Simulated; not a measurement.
CdGeIr: reading a single point

```
Ir Ge Cd
1.0
     0.01620    5.30734    3.89440
    -0.13462   -5.34926    3.95083
     5.75611    0.10704   -4.01360
Ir Ge Cd
4 4 4
Direct
  0.64102 0.62255 0.28928
  0.36725 0.40803 0.74989
  0.12119 0.52942 0.22944
  0.33091 0.87420 0.76153
  0.68512 0.34899 0.01115
  0.37620 0.70731 0.03040
  0.40273 0.56546 0.52112
  0.11269 0.94910 0.48189
  0.90905 0.53736 0.71910
  0.84392 0.13627 0.25951
  0.92753 0.11321 0.78774
  0.27902 0.08957 0.25119
```

The numbers come from plane-wave PAW DFT: PBE, no spin polarisation, 420 eV, 4×4×3 (shifted by 0.5, 0.5, 0 steps) k points, fermi-dirac occupations (width 0.1 eV). Nothing was relaxed.

- Stress: The pressure is 6.1 GPa (compression positive), so with the atoms held at these fractions the cell would first expand; the forces are large, so a full relaxation may end otherwise. The principal stresses -1.8, 8.2, 11.8 GPa differ, so its shape would change too.
- Electronic structure: It is a metal, with about 6.5 states/eV a cell as the mean within 0.25 eV of the Fermi level, mostly Ir d (47 %) and Ge p (22 %).
- Forces: The largest is on Ir3: 5.23 eV/Å, components (-4.24, -2.83, 1.17). It makes 164° with the line to a nearest neighbour, Ge7 at 2.14 Å, pointing away from it.
- Contacts: Ir–Ge at 2.14 Å: least valence density 0.92 e/Å³ and ELF 0.48 there. Ge–Cd at 2.52 Å: least valence density 0.40 e/Å³ and ELF 0.40 there. Cd–Ir at 2.81 Å: least valence density 0.31 e/Å³ and ELF 0.29 there. These are pseudo-fields; inside the PAW spheres they differ from the all-electron ones.

Origin: a cell with some sites substituted, so it need not be a known compound. Caveats: the k mesh is coarse if the cell is a metal; atoms or cell far from equilibrium.

Time and hardware: the run behind this (12 atoms in its input) took 1.9 min of wall time on 2 threads (processor not recorded). The program was a development build.
